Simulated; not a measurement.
# Photoemission of C(111) with Cl on 25 % of the top atoms and H on the rest, part 3 of 4

Aim: core-level components, unfolded bands and work function of C(111) with Cl on 25 % of the top atoms and H on the rest.

DFT, PBE, plane-wave PAW, default files, scalar-relativistic.

So far, gap on the k-mesh (eV): step 2 (relaxing the atoms) 2.87.

**3. Bands by layer (continued)**

Maxima picked by a test of local sharpness, so broad peaks and shoulders can be missing; peaks within 0.45 eV of a curve's cut are left out. Valence peaks, by row:

```csv
photon energy (eV),binding energy (eV),height (% of the maximum within 13 eV),main shell,its share (%)
21.2,10.16,19.52,C 2p,81.5
21.2,7.409,39.46,C 2p,81.23
21.2,5.909,53.14,C 2p,82.5
21.2,4.509,72.1,C 2p,72.7
21.2,2.459,100,Cl 3p,59.7
40.8,10.71,37.2,C 2p,65.59
40.8,7.509,59.6,C 2p,77.12
40.8,5.909,76.25,C 2p,83.4
40.8,4.559,100,C 2p,76.51
40.8,2.459,90.33,C 2p,57.99
40.8,1.509,48.74,C 2p,74.82
1487,15.36,62.62,Cl 3s,57.52
1487,10.91,30.16,C 2s,71.6
1487,7.609,25.43,C 2s,52.22
1487,5.959,22.79,C 2s,40.15
1487,4.609,32.59,Cl 3p,55.02
1487,2.409,100,Cl 3p,93.97
5415,15.36,165.9,Cl 3s,68.74
5415,10.96,64.68,C 2s,65.86
5415,7.659,48.51,C 2s,54.6
5415,6.009,35.3,C 2s,51.14
5415,4.659,44.22,C 2s,39.16
5415,2.409,100,Cl 3p,91.49
8048,15.36,227.8,Cl 3s,71.48
8048,10.96,84.26,C 2s,63.49
8048,7.709,62,C 2s,53.94
8048,6.009,42.78,C 2s,53.01
8048,4.659,51.3,C 2s,42.4
8048,2.459,100,Cl 3p,89.37
```

From the valence-band maximum. Table of planar mean, electrostatic potential by z:

| z (Å) | planar mean, electrostatic potential (eV) |
| --- | --- |
| 0 | 4.50 |
| 1 | 3.79 |
| 2 | 3.70 |
| 3 | 3.70 |
| 4 | 3.69 |
| 5 | 3.68 |
| 6 | 3.42 |
| 7 | -1.27 |
| 8 | -14.5 |
| 9 | -7.59 |
| 10 | -13.3 |
| 11 | -9.32 |
| 12 | -11.6 |
| 13 | -10.3 |
| 14 | -1.17 |
| 15 | 1.30 |
| 16 | 5.08 |
| 17 | 5.22 |
| 18 | 5.23 |
| 19 | 5.23 |
| 20 | 5.23 |
| 21 | 4.84 |

Shapes are the site's partial DOS without matrix elements, which overweights lines from ligand s bands. Intensity against emission energy less the core level's binding energy, zero at the valence-band maximum; read off at these points; 7 of 9 lines; values in % of the unpolarised maximum:

```
emission energy less the core level's binding energy (eV)  Cl K-beta  Cl K-beta, E along x  Cl K-beta, E along y  Cl K-beta, E along z  Cl L2,3   C K  C K, E along x
                                                    -22.0      0.180                 0.128                 0.128                 0.284     2.90  1.05            1.09
                                                    -21.0      0.235                 0.145                 0.145                 0.417     4.47  1.73            1.79
                                                    -20.0      0.333                 0.165                 0.165                 0.667     7.84  3.30            3.48
                                                    -19.0      0.486                 0.192                 0.192                  1.07     15.6  5.69            6.00
                                                    -18.0      0.651                 0.227                 0.227                  1.50     31.5  8.25            8.82
                                                    -17.0      0.776                 0.273                 0.273                  1.78     64.9  11.0            11.6
                                                    -16.0      0.732                 0.332                 0.332                  1.53     93.3  13.7            14.4
                                                    -15.0      0.665                 0.402                 0.402                  1.19     93.9  15.4            16.4
                                                    -14.0      0.760                 0.483                 0.483                  1.31     58.6  15.9            17.5
                                                    -13.0      0.971                 0.583                 0.583                  1.75     28.8  16.7            18.9
                                                    -12.0       1.33                 0.767                 0.767                  2.46     16.9  22.6            24.9
                                                    -11.0       2.04                  1.08                  1.08                  3.96     18.2  33.8            32.1
                                                    -10.0       2.67                  1.42                  1.42                  5.17     13.5  32.5            30.7
                                                     -9.0       3.59                  2.07                  2.07                  6.63     7.55  29.2            30.5
                                                     -8.0       7.38                  3.83                  3.83                  14.5     13.0  54.4            49.1
                                                     -7.0       11.1                  5.59                  5.59                  22.3     10.5  59.5            56.5
                                                     -6.0       16.0                  8.94                  8.94                  30.2     6.64  80.4            79.0
                                                     -5.0       24.9                  14.7                  14.7                  45.3     5.83  88.4            84.2
                                                     -4.8       27.3                  17.1                  17.1                  47.6     6.28  95.5            88.4
                                                     -4.0       29.7                  29.9                  29.9                  29.2     2.90  88.4            86.2
                                                     -3.0       68.5                  94.9                  94.9                  15.6     1.13  77.9            78.9
                                                     -2.5       99.4                   142                   142                  14.0    0.956  72.4            73.1
                                                     -2.0       73.1                   103                   103                  13.1    0.825  56.3            55.3
                                                     -1.0       18.6                  24.4                  24.4                  6.95    0.650  28.1            31.7
                                                      0.0       5.50                  7.19                  7.19                  2.12    0.526  8.01            10.5
                                                      1.0       2.69                  3.46                  3.46                  1.17    0.449  1.73            1.76
```

Sums over each group's atoms; left-over states aren't shared out by site. Site centres, by row:

```csv
group,element,shell,occupied states,centre of occupied part (eV),centre up to the window's top (eV)
adsorbate,Cl,3s,1.889,-14.69,-13.83
adsorbate,Cl,3p,5.22,-3.589,-2.742
adsorbate,H,1s,2.454,-6.979,-2.792
layer 1,C,2s,3.925,-13.04,-9.531
layer 1,C,2p,12.4,-6.732,-4.872
layer 2,C,2s,3.762,-13.26,-10.53
layer 2,C,2p,12.11,-7.064,-5.553
layer 3,C,2s,3.8,-13.13,-10.32
layer 3,C,2p,12.14,-7.029,-5.437
middle,C,2s,3.79,-13.19,-10.38
middle,C,2p,12.16,-7.051,-5.55
other layers,C,2s,7.701,-13.07,-9.83
other layers,C,2p,24.67,-6.754,-5.118
other layers,H,1s,3.412,-7.155,-2.633
```

Window up to 7.7 eV. Shell moments, by row:

| element | shell | occupied states an atom | centre of occupied part (eV) | rms width of occupied part (eV) | centre up to the window's top (eV) | rms width up to the window's top (eV) |
| --- | --- | --- | --- | --- | --- | --- |
| Cl | 3s | 1.889 | -14.69 | 2.779 | -13.83 | 4.778 |
| Cl | 3p | 5.22 | -3.589 | 2.27 | -2.742 | 3.22 |
| H | 1s | 0.838 | -7.081 | 4.086 | -2.698 | 6.986 |
| C | 2s | 0.9574 | -13.13 | 4.238 | -10.06 | 8.098 |
| C | 2p | 3.062 | -6.896 | 4.235 | -5.269 | 5.908 |

Recipe: projected DOS times atomic cross section and asymmetry factor (unpolarised light, 60° from the beam), occupied states only, Fermi edge at 20 K, a Lorentzian width of 0.05 eV growing by 0.08 eV per eV of binding energy, and a resolution of 0.3 eV. Each atom is damped by exp[−depth/(λ cos θ)], θ = 75° from the normal, λ from the universal curve. Curves are cut 10 eV under the photon energy, above any shell that the free atom's threshold puts out of reach, or at the lower edge of the window: 11.2 eV at 21.2 eV, 22.3 eV at 40.8 eV, 22.3 eV at 1486.7 eV, 22.3 eV at 5414.7 eV and 22.3 eV at 8047.8 eV. Matrix elements of the solid and inelastic losses aren't modelled, nor non-dipole terms, which matter above 3 keV.

How the area divides among the shells (%):

```csv
shell,21.2 eV,40.8 eV,1486.7 eV,5414.7 eV,8047.8 eV
Cl 3s,0.0,3.9,27.8,43.6,48.0
Cl 3p,20.1,6.2,22.8,11.0,8.3
H 1s,6.4,8.0,0.1,0.1,0.1
C 2s,1.9,14.4,45.2,44.3,42.9
C 2p,71.6,67.6,4.1,1.1,0.7
```

Cross sections used, in Mb an electron:

| shell | 21.2 eV | 40.8 eV | 1486.7 eV | 5414.7 eV | 8047.8 eV |
| --- | --- | --- | --- | --- | --- |
| Cl 3s | - | 0.19 | 0.0012 | 5.8e-5 | 2.0e-5 |
| Cl 3p | 2.7 | 0.12 | 3.8e-4 | 5.6e-6 | 1.4e-6 |
| H 1s | 1.9 | 0.29 | 3.0e-6 | 3.7e-8 | 9.6e-9 |
| C 2s | 0.58 | 0.56 | 3.1e-4 | 6.8e-6 | 2.0e-6 |
| C 2p | 2.7 | 0.84 | 9.8e-6 | 5.9e-8 | 1.2e-8 |

Regions along c: top from 12.3 to 18.6 Å, middle from 9.2 to 12.3 Å, bottom from 3.0 to 9.2 Å. The top region's edge passes close to a layer, so the weights are only a guide.

States with weight above 0.08 nearest the zero at K of the zone, within the window kept, -6.6 to 7.2 eV (levels that the program groups as degenerate share a row):

```csv
E (eV),"weight, total","weight, top","weight, middle","weight, bottom"
-5.38,0.94,0.31,0.12,0.50
-5.01,0.46,0.12,0.30,0.04
-4.95,0.59,0.04,0.31,0.24
-4.87,0.40,0.03,0.21,0.16
-4.86,0.47,0.13,0.31,0.04
-4.62,0.76,0.24,0.18,0.34
-4.21,0.22,0.13,0.05,0.04
-2.51,0.20,0.18,0.01,0.00
-2.43,0.26,0.25,0.01,0.00
3.82,0.18,0.15,0.03,0.00
```

States with weight above 0.08 nearest the zero at Γ of the zone, within the window kept, -6.6 to 7.2 eV (levels that the program groups as degenerate share a row):

```
E (eV)  weight, total  weight, top  weight, middle  weight, bottom
 -4.79           0.93         0.28            0.28            0.36
 -2.40           0.19         0.18            0.01            0.00
 -1.97           1.97         0.31            1.30            0.36
 -1.43           0.94         0.23            0.41            0.30
 -1.04           1.98         0.69            0.38            0.91
  0.00           1.99         0.37            0.93            0.69
  2.87           0.97         0.03            0.05            0.82
  3.53           0.50         0.39            0.04            0.05
  4.41           0.96         0.14            0.04            0.19
  4.93           0.82         0.46            0.10            0.09
```

States with weight above 0.08 nearest the zero at M of the zone, within the window kept, -6.6 to 7.2 eV (levels that the program groups as degenerate share a row):

```
E (eV)  weight, total  weight, top  weight, middle  weight, bottom
 -5.18           0.31         0.12            0.06            0.13
 -4.97           0.67         0.25            0.13            0.28
 -4.28           0.66         0.24            0.12            0.30
 -4.19           0.33         0.12            0.06            0.16
 -3.33           0.64         0.25            0.22            0.18
 -3.25           0.32         0.06            0.16            0.11
 -2.96           0.66         0.13            0.32            0.22
 -2.91           0.33         0.07            0.16            0.10
 -2.40           0.60         0.43            0.13            0.04
  3.53           0.17         0.13            0.04            0.00
```

The largest force component on a free atom is 0.001 eV/Å, so the atoms are at rest for these settings too.

Run time: 87 s on 4 threads of Arm Neoverse V1, shared host (SCF, states at listed k-points and DOS, PBE, H7C24Cl, 32 atoms, k-mesh 6×6×1, cutoff 420 eV).

(Continued in part 4 of 4.)

[Logs are printed without paths, hosts, clocks, repeated set-up lines and the standing remarks that a program may print on its own settings, such as how far it seeks lower states.]

[Hosts, paths, dates, database ids (printed as entryN), source tags and the programs' standing remarks are cut or masked in the printed files.]

[Maps of the electrostatic potential energy from the program leave out the sawtooth potential of an applied field or a dipole correction, so their vacuum need not be flat; work functions include it.]
